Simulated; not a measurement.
## Two states of MnI$_{2}$

```xyz
6
Lattice="6.2391 3.7557 -0.0616 -2.0341 3.6767 0.0202 4.0695 0.0390 6.6983" Properties=species:S:1:pos:R:3 pbc="T T T"
Mn    6.2403    3.7391   -0.0060
I     2.0996    3.7498    0.0100
Mn    0.0487    2.4533    1.6652
I     4.1407    2.4340    1.6752
I     4.1987    4.9345    5.0199
I     8.2731    5.0142    4.9568
```

Single point with r2SCAN. Cutoff 500 eV, PAW datasets, 3×5×3 (shifted by 0.5, 0.5, 0.5 steps) k mesh, fermi-dirac filling (width 0.1 eV). The cell carries a charge of +1 e on a uniform background.

State A: Mn1 up, Mn3 up (collinear spin). State B: Mn1 up, Mn3 down (collinear spin).

Compare the two self-consistent states.

State B is lower by 67.0 meV an atom at zero smearing; in free energy at this smearing B lies -66.3 meV an atom from A.

```csv
state,free energy (meV/atom),largest moment in a small sphere (μB),net moment (μB/cell),gap on mesh (eV),pressure (GPa),largest force (eV/Å)
A,66.3,4.60,9.47,metal,n/a,2.58
B,0.0,4.66,0.13,metal,n/a,2.57
```

Origin: a cell with a point defect, so it need not be a known compound. Caveats: the k mesh is coarse if the cell is a metal; atoms or cell far from equilibrium; charged cell with a uniform background.

Cost: of two timed runs behind this (inputs of 6 atoms), the shorter took 2.4 min of wall time and the longer 2.5 min, on 2 threads (processor not recorded). The program was a development build.
